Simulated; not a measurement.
**ThB$_{6}$: relax atoms, LDA (computed with an electronic-structure code, plane waves, PAW)**

Run with:

```bash
dft run input.yaml --threads 8 --pin off --max-ram 12288MiB --backend cpu --events-out ev --progress --plain --runs-dir out
```

Input file:

```yaml
crystal:
  lattice:
    - [4.0930956571, 0.0, 0.0]
    - [0.0, 4.0930956571, 0.0]
    - [0.0, 0.0, 4.0930956571]
  atoms:
    - { symbol: Th, position: [0.0, 0.0, 0.0] }
    - { symbol: B, position: [0.1971806775, 0.5, 0.5] }
    - { symbol: B, position: [0.8028193225, 0.5, 0.5] }
    - { symbol: B, position: [0.5, 0.5, 0.1971806775] }
    - { symbol: B, position: [0.5, 0.5, 0.8028193225] }
    - { symbol: B, position: [0.5, 0.1971806775, 0.5] }
    - { symbol: B, position: [0.5, 0.8028193225, 0.5] }
basis:
  ecutwfc: 420
  ecutrho_ratio: 4
kpoints:
  mp_grid: { grid: [6, 6, 6] }
hamiltonian:
  xc: lda
scf:
  occupations: { method: gaussian, width: 0.05 }
output:
  forces: true
  stress: true
  eigenvalues: true
relax:
  f_tol: 0.02
  max_steps: 40
```

Q: What does this run give?

A: gap on the mesh zero (metallic on this mesh); pressure -5.5 GPa; the cell vectors change by under 0.002 Å; this cell is the start of a search for zero pressure at this level, not its equilibrium.

Output (shortened):

```
Engine: dft, aarch64-unknown-linux-gnu
Crystal: 7 atoms, lattice volume = 68.573 Å³
Basis set: ecut = 420 eV, 1357 PW (Γ)
Bands: 22, of which v1, the nominal top of the filled ones, is band 15 counted from 1 (14 counted from 0)
Symmetry: 48 space group operations
Space group: Pm-3m (ITA 221), of the structure as read, at distance tolerance 4.1e-5 Å
k-points: 20 of 216
Initial wavefunctions: pseudopotential atomic-orbital guess
Functional: x = slater, c = lda
SCF iter   1: F=—  HF=-13774.492562 eV  |F-HF|=—  |Δ(HF+E_count)|=         —  Δρ=4.17e-3  dr2=7.77e-3  ethr=1.77e-3  ⟨swp⟩=5.2  Hψ=2063  notcnv=0  defer=2
[…]
E sigma→0 (E₀):  -13774.488840 eV
Entropy (-TS):   -0.003076 eV (-0.439 meV/atom)
Fermi energy:    14.111432 eV
--- Forces (eV/Å), atoms counted from 1 ---
  atom   1  Th    -0.00000000     0.00000000     0.00000000
  atom   2  B     -0.00124046     0.00000000     0.00000000
  atom   3  B      0.00124046    -0.00000000     0.00000000
  atom   4  B     -0.00000000    -0.00000000    -0.00124046
  atom   5  B      0.00000000     0.00000000     0.00124046
  atom   6  B     -0.00000000    -0.00124046     0.00000000
  atom   7  B      0.00000000     0.00124046    -0.00000000
--- Stress (GPa, compression-positive) ---
       -5.536325       0.000000       0.000000
        0.000000      -5.536325       0.000000
        0.000000       0.000000      -5.536325
  P = ⅓ Tr σ = -5.5363 GPa (-55.363 kbar)
--- Relaxed structure (4 steps of the walk, 4 accepted, 0 SCFs on fresh bases) ---
  F+E_penalty+E_count = -13774.49037788 eV   max|allowed force component| = 1.240e-3 eV/Å
  atoms:
    - { symbol: Th, position: [-7.568160513038378e-21, -7.568160513039478e-21, -3.5569931635522676e-35] }
    - { symbol: B, position: [0.19774899766544912, 0.5, 0.5] }
    - { symbol: B, position: [0.8022510023345509, 0.5, 0.5] }
    - { symbol: B, position: [0.5, 0.5, 0.19774899766544912] }
    - { symbol: B, position: [0.5, 0.5, 0.8022510023345509] }
    - { symbol: B, position: [0.5, 0.19774899766544912, 0.5] }
    - { symbol: B, position: [0.5, 0.8022510023345509, 0.5] }
```

Time: 1.2 s on 8 threads of Arm Neoverse V2, with other jobs on the host, peak memory 0.41 GiB.

Caveats: spin–orbit coupling is left out; stress loosely converged; the cell was built from a structure type's sites at the measured volume.
